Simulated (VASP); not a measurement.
**VASP 6.6.1, LDA single-point calculation, GaSb (wurtzite)**

INCAR

```
NBANDS = 26
EDIFF = 1E-7
ISMEAR = -1
ENCUT = 520
NSW = 0
LREAL = .FALSE.
PREC = Accurate
ISIF = 2
GGA = CA
LWAVE = .FALSE.
IBRION = -1
NELM = 120
LCHARG = .FALSE.
LASPH = .TRUE.
SIGMA = 0.02
```

KPOINTS

```
KPOINTS created by Atomic Simulation Environment
0
Gamma
12 12 4
0 0 0
```

KPOINTS_OPT

```
special points
6
Reciprocal
0.0000000000 0.0000000000 0.0000000000 1
0.5000000000 0.0000000000 0.0000000000 1
0.3333333333 0.3333333333 0.0000000000 1
0.0000000000 0.0000000000 0.5000000000 1
0.5000000000 0.0000000000 0.5000000000 1
0.3333333333 0.3333333333 0.5000000000 1
```

POSCAR

```
Ga Sb
 1.0000000000000000
     4.3236388224167266    0.0000000000284709   -0.0000000000000000
    -2.1618194112330200    3.7443810569872853    0.0000000000000000
    -0.0000000000000000    0.0000000000000000    7.1199592509528520
 Ga  Sb
   2   2
Cartesian
 -0.0000000000164379  2.4962540380010143  0.0032049626821886
  2.1618194112001445  1.2481270190147424  3.5631845881586139
 -0.0000000000164379  2.4962540380010143  2.6667797564251305
  2.1618194112001445  1.2481270190147424  6.2267593819015579
```

VASP ran with the recommended LDA PAW datasets (36 valence electrons in the cell).

Command

```
mpirun -np 1 vasp_std
```

OSZICAR

```
N       E                     dE             d eps       ncg     rms          rms(c)
DAV:   1     0.237288522742E+03    0.23729E+03   -0.16317E+04  2974   0.174E+03
DAV:   2     0.996012077721E+01   -0.22733E+03   -0.21949E+03  3340   0.408E+02
DAV:   3    -0.166564681301E+02   -0.26617E+02   -0.26290E+02  3698   0.118E+02
DAV:   4    -0.174903265845E+02   -0.83386E+00   -0.83127E+00  3372   0.222E+01
DAV:   5    -0.175133255350E+02   -0.22999E-01   -0.22992E-01  4104   0.352E+00    0.466E+00
DAV:   6    -0.173423675352E+02    0.17096E+00   -0.17224E-01  4100   0.515E+00    0.263E+00
DAV:   7    -0.172736274801E+02    0.68740E-01   -0.11857E-01  3328   0.211E+00    0.388E-01
DAV:   8    -0.172732567939E+02    0.37069E-03   -0.15605E-02  3396   0.138E+00    0.110E-01
DAV:   9    -0.172733725956E+02   -0.11580E-03   -0.11815E-03  3584   0.333E-01    0.345E-02
DAV:  10    -0.172733799998E+02   -0.74042E-05   -0.17037E-04  3614   0.168E-01    0.121E-02
DAV:  11    -0.172733852497E+02   -0.52499E-05   -0.21406E-05  3866   0.324E-02    0.466E-03
DAV:  12    -0.172733863034E+02   -0.10537E-05   -0.15390E-06  3298   0.803E-03    0.176E-03
DAV:  13    -0.172733862988E+02    0.45802E-08   -0.12555E-07  2422   0.288E-03
   1 F= -.17273386E+02 E0= -.17273311E+02  d E =-.150294E-03
       N       E                     dE             ncg
DAV:   1     0.394275319078E+04   -0.44212E+04      314
DAV:   2     0.262260243929E+04   -0.13202E+04      368
DAV:   3     0.247741570930E+04   -0.14519E+03      382
DAV:   4     0.247325822848E+04   -0.41575E+01      364
DAV:   5     0.247313669196E+04   -0.12154E+00      424
DAV:   6     0.247313073610E+04   -0.59559E-02      444
DAV:   7     0.247313069594E+04   -0.40162E-04      408
DAV:   8     0.247313069478E+04   -0.11610E-05      422
DAV:   9     0.247313069477E+04   -0.95151E-08      296
```

From OUTCAR

```
k-points           NKPTS =     57   k-points in BZ     NKDIM =     57   number of bands    NBANDS=     26

   NELECT =      36.0000    total number of electrons

   dimension x,y,z NGX =    32 NGY =   32 NGZ =   54
   dimension x,y,z NGXF=    64 NGYF=   64 NGZF=  108

  energy-cutoff  :      520.00
  volume of cell :      115.27
      direct lattice vectors                 reciprocal lattice vectors
     4.323638822  0.000000000  0.000000000     0.231286664  0.133533418  0.000000000
    -2.161819411  3.744381057  0.000000000    -0.000000000  0.267066836  0.000000000
     0.000000000  0.000000000  7.119959251     0.000000000  0.000000000  0.140450242

 k-points in reciprocal lattice and weights: KPOINTS created by Atomic Simulation Env
   0.00000000  0.00000000  0.00000000       0.002
   0.08333333  0.00000000  0.00000000       0.010
   0.16666667  0.00000000  0.00000000       0.010
   0.25000000  0.00000000  0.00000000       0.010
   0.33333333  0.00000000  0.00000000       0.010
   0.41666667  0.00000000  0.00000000       0.010
   0.50000000  0.00000000  0.00000000       0.005
   0.08333333  0.08333333  0.00000000       0.010
   ...

 E-fermi :   4.7004

 k-point     1 :       0.0000    0.0000    0.0000
  band No.  band energies     occupation
      1     -10.5547      2.00000
      2     -10.5286      2.00000
      3     -10.5273      2.00000
      4     -10.5273      2.00000
      5     -10.5199      2.00000
      6     -10.5199      2.00000
      7     -10.4830      2.00000
      8     -10.4830      2.00000
      9     -10.4786      2.00000
     10     -10.4786      2.00000
     11      -6.8701      2.00000
     12      -5.2784      2.00000
     13      -1.7645      2.00000
     14       3.4432      2.00000
     15       3.4432      2.00000
     16       4.4585      1.99999
     17       4.5907      1.99176
     18       4.7091      0.78583
     19       4.7091      0.78582
     20       4.7218      0.51129
     21       7.2018      0.00000
     22       7.2018      0.00000
     23       7.5690      0.00000
     24       9.0338      0.00000
     25       9.0338      0.00000
     26      10.0567      0.00000

 k-point     2 :       0.0833    0.0000    0.0000
  band No.  band energies     occupation
      1     -10.5559      2.00000
      2     -10.5294      2.00000
      3     -10.5276      2.00000
      4     -10.5265      2.00000
      5     -10.5189      2.00000
      6     -10.5187      2.00000
      7     -10.4833      2.00000
      8     -10.4830      2.00000
      9     -10.4791      2.00000
     10     -10.4785      2.00000
     11      -6.8068      2.00000
     12      -5.2221      2.00000
     13      -1.7484      2.00000
     14       2.7345      2.00000
     15       3.3029      2.00000
     16       3.4707      2.00000
     17       4.4228      2.00000
     18       4.5990      1.98752
     19       5.3469      0.00000
     20       5.5300      0.00000
     21       7.1550      0.00000
     22       7.3688      0.00000
     23       7.7591      0.00000
     24       9.0044      0.00000
     25       9.2931      0.00000
     26      10.4656      0.00000

 k-point     3 :       0.1667    0.0000    0.0000
  band No.  band energies     occupation
      1     -10.5593      2.00000
      2     -10.5348      2.00000
      3     -10.5256      2.00000
      4     -10.5244      2.00000
      5     -10.5164      2.00000
      6     -10.5159      2.00000
      7     -10.4844      2.00000
      8     -10.4830      2.00000
      9     -10.4802      2.00000
     10     -10.4780      2.00000
     11      -6.6200      2.00000
     12      -5.0596      2.00000
     13      -1.7273      2.00000
     14       1.7524      2.00000
     15       2.2803      2.00000
     16       2.9802      2.00000
     17       4.1022      2.00000
     18       4.3220      2.00000
     19       5.7412      0.00000
     20       6.1486      0.00000
     21       7.5078      0.00000
     22       7.7618      0.00000
     23       7.9652      0.00000
     24       9.4082      0.00000
     25       9.9714      0.00000
     26      10.0602      0.00000

 k-point     4 :       0.2500    0.0000    0.0000
  band No.  band energies     occupation
      1     -10.5635      2.00000
      2     -10.5421      2.00000
      3     -10.5229      2.00000
      4     -10.5218      2.00000
      5     -10.5130      2.00000
      6     -10.5122      2.00000
      7     -10.4858      2.00000
      8     -10.4826      2.00000
      9     -10.4816      2.00000
     10     -10.4774      2.00000
     11      -6.3205      2.00000
     12      -4.8167      2.00000
     13      -1.7862      2.00000
     14       1.0003      2.00000
     15       1.1526      2.00000
     16       2.6272      2.00000
     17       3.6105      2.00000
     18       3.9967      2.00000
     19       5.7110      0.00000
     20       6.3389      0.00000
     21       7.9536      0.00000
     22       8.1266      0.00000
     23       8.2146      0.00000
     24       9.9032      0.00000
     25      10.4594      0.00000
     26      10.9011      0.00000

 k-point     5 :       0.3333    0.0000    0.0000
  band No.  band energies     occupation
      1     -10.5673      2.00000
      2     -10.5494      2.00000
      3     -10.5203      2.00000
      4     -10.5196      2.00000
      5     -10.5098      2.00000
      6     -10.5088      2.00000
      7     -10.4873      2.00000
      8     -10.4830      2.00000
      9     -10.4818      2.00000
     10     -10.4767      2.00000
     11      -5.9342      2.00000
     12      -4.5620      2.00000
     13      -1.9896      2.00000
     14       0.1010      2.00000
     15       0.7111      2.00000
     16       2.3345      2.00000
     17       3.0550      2.00000
     18       3.7175      2.00000
     19       5.5802      0.00000
     20       6.3361      0.00000
     21       8.0243      0.00000
     22       8.2982      0.00000
     23       8.3987      0.00000
     24      10.6854      0.00000
     25      10.8638      0.00000
     26      11.1430      0.00000

 k-point     6 :       0.4167    0.0000    0.0000
  band No.  band energies     occupation
      1     -10.5699      2.00000
      2     -10.5549      2.00000
      3     -10.5186      2.00000
      4     -10.5181      2.00000
      5     -10.5076      2.00000
      6     -10.5062      2.00000
      7     -10.4885      2.00000
      8     -10.4839      2.00000
      9     -10.4809      2.00000
     10     -10.4761      2.00000
     11      -5.5298      2.00000
     12      -4.4325      2.00000
     13      -2.1666      2.00000
     14      -0.7093      2.00000
     15       0.7362      2.00000
     16       2.1460      2.00000
     17       2.5694      2.00000
     18       3.5348      2.00000
     19       5.4652      0.00000
     20       6.2770      0.00000
     21       8.0170      0.00000
     22       8.3335      0.00000
     23       8.6595      0.00000
     24      10.1746      0.00000
     25      11.1965      0.00000
     26      12.1656      0.00000

 k-point     7 :       0.5000    0.0000    0.0000
  band No.  band energies     occupation
      1     -10.5707      2.00000
      2     -10.5569      2.00000
      3     -10.5180      2.00000
      4     -10.5176      2.00000
      5     -10.5068      2.00000
      6     -10.5053      2.00000
      7     -10.4890      2.00000
      8     -10.4842      2.00000
      9     -10.4805      2.00000
     10     -10.4759      2.00000
     11      -5.3147      2.00000
     12      -4.4504      2.00000
     13      -2.1729      2.00000
     14      -1.0724      2.00000
     15       0.8128      2.00000
     16       2.0812      2.00000
     17       2.3544      2.00000
     18       3.4716      2.00000
     19       5.4205      0.00000
     20       6.2480      0.00000
     21       7.9855      0.00000
     22       8.3335      0.00000
     23       8.9549      0.00000
     24       9.7468      0.00000
     25      11.5256      0.00000
     26      11.8121      0.00000

 k-point     8 :       0.0833    0.0833    0.0000
  band No.  band energies     occupation
      1     -10.5582      2.00000
      2     -10.5331      2.00000
      3     -10.5262      2.00000
      4     -10.5251      2.00000
      5     -10.5171      2.00000
      6     -10.5168      2.00000
      7     -10.4839      2.00000
      8     -10.4832      2.00000
      9     -10.4797      2.00000
     10     -10.4782      2.00000
     11      -6.6817      2.00000
     12      -5.1125      2.00000
     13      -1.7293      2.00000
     14       2.0349      2.00000
     15       2.5933      2.00000
     16       3.0190      2.00000
     17       4.2287      2.00000
     18       4.3411      2.00000
     19       5.9391      0.00000
     20       5.9598      0.00000
     21       7.1221      0.00000
     22       7.7525      0.00000
     23       8.0632      0.00000
     24       8.9414      0.00000
     25       9.9066      0.00000
     26      10.3289      0.00000

 ...

  Total       -1.4270605     -1.4270605     -1.3455737     -0.0000000     -0.0000000      0.0000000
  in kB      -19.8356313    -19.8356313    -18.7029930     -0.0000000     -0.0000000      0.0000000
  external PRESSURE =     -19.4580852 kB  Pullay stress =       0.0000000 kB

 POSITION                                       TOTAL-FORCE (eV/Angst)
 -----------------------------------------------------------------------------------
     -0.00000      2.49625      0.00320         0.000000     -0.000000     -0.006072
      2.16182      1.24813      3.56318        -0.000000      0.000000     -0.006072
     -0.00000      2.49625      2.66678         0.000000     -0.000000      0.006072
      2.16182      1.24813      6.22676        -0.000000      0.000000      0.006072
 -----------------------------------------------------------------------------------
    total drift:                               -0.000000     -0.000000      0.002556

  FREE ENERGIE OF THE ION-ELECTRON SYSTEM (eV)
  ---------------------------------------------------
  free  energy   TOTEN  =       -17.2733862988 eV

  energy  without entropy=      -17.2732360048  energy(sigma->0) =      -17.27331115
```

* gap between bands v and c: 0.00 eV
* least direct gap: 0.00 eV
* pressure: -1.9 GPa

Band v is the last that the valence electrons fill when counted band by band, and c is the next.

The run took about 2.6 min on one core of a shared host (Intel Xeon Platinum 8488C) and held 0.37 GiB at most.
